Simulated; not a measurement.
# LaHg (CsCl type): zero-pressure volume and bulk modulus with r²SCAN + D3(BJ)-ATM

An exercise on one series of results from a longer session: the logs are not shown, and one member is left open.

Computed with an electronic-structure code (DFT r²SCAN + D3(BJ)-ATM, scalar-relativistic, plane waves, PAW, unless a step's input says otherwise).

### Starting point

Symmetry: Pm-3m, No. 221, cubic system. Conventional cell: a = 3.837 Å, b = 3.837 Å, c = 3.837 Å, α = 90.00°, β = 90.00°, γ = 90.00°. La (site symmetry m-3m) has 8 Hg at 3.32 Å as nearest neighbours. Around Hg (site symmetry m-3m) lie 8 La at 3.32 Å.

Structure file:

```xyz
2
Lattice="3.8370 0.0000 0.0000 0.0000 3.8370 0.0000 0.0000 0.0000 3.8370" Properties=species:S:1:pos:R:3 pbc="T T T"
La    0.0000    0.0000    0.0000
Hg    1.9185    1.9185    1.9185
```

An earlier run on this cell at PBE gave 3.61 GPa at 28.245 Å³/atom (8×8×8 mesh), metallic. The cell is compressed at this level.

Set-up of the first run:

input.yaml reads:

```yaml
crystal:
  lattice:
    - [3.8369977981, 0.0, 0.0]
    - [0.0, 3.8369977981, 0.0]
    - [0.0, 0.0, 3.8369977981]
  atoms:
    - { symbol: La, position: [0.0, 0.0, 0.0] }
    - { symbol: Hg, position: [0.5, 0.5, 0.5] }
basis:
  ecutwfc: 500
  ecutrho_ratio: 4
kpoints:
  mp_grid: { grid: [8, 8, 8] }
hamiltonian:
  xc: r2scan
  dispersion: d3bjatm
scf:
  occupations: { method: gaussian, width: 0.05 }
output:
  forces: true
  stress: true
  eigenvalues: true
```

Started as:

```console
> dft run input.yaml --threads 4 --pin off --max-ram 6144MiB --backend cpu --events-out ev --progress --plain --runs-dir out
```

Among the steps run: At the given cell; Stepping to 28.639 Å³/atom; Stepping to 29.181 Å³/atom; Volume × 0.98 of the new zero; Volume × 1.02 of the new zero; Volume × 0.96 of the new zero; Volume × 1.04 of the new zero.

One of the session's tables, all rows but one given; the rest of the session is left out.

It belongs to the step «Energy and pressure against volume». 

| volume (Å³/atom) | energy (meV/atom) | pressure (GPa) |
| --- | --- | --- |
| 28.014 | 9.35 | 2.67 |
| 28.597 | ? | ? |
| 29.181 | 0.00 | 0.00 |
| 29.765 | 2.11 | -1.12 |
| 30.348 | 8.09 | -2.12 |

Estimate the missing values for volume (Å³/atom) = 28.597.

Worked estimate for «energy (meV/atom)». A straight line through the neighbours (28.014, 9.35) and (29.181, 0.00) gives 9.35 + (0.00 − 9.35) × (28.597 − 28.014) / (29.181 − 28.014) = 4.68; a parabola fitted to 3 rows on both sides gives 2.42.

As computed: energy (meV/atom): 2.23; pressure (GPa): 1.26. In «energy (meV/atom)» the line misses by +2.45 and the parabola by +0.19.

Time and hardware: 8 of the runs behind this (inputs of 2 atoms) needed 0.77 to 2.1 s of wall time each (median 2.1 s), on 4 threads of Arm Neoverse V1. Of these: PBE single point, 0.77 s. The hosts were shared, and the program was a development build.
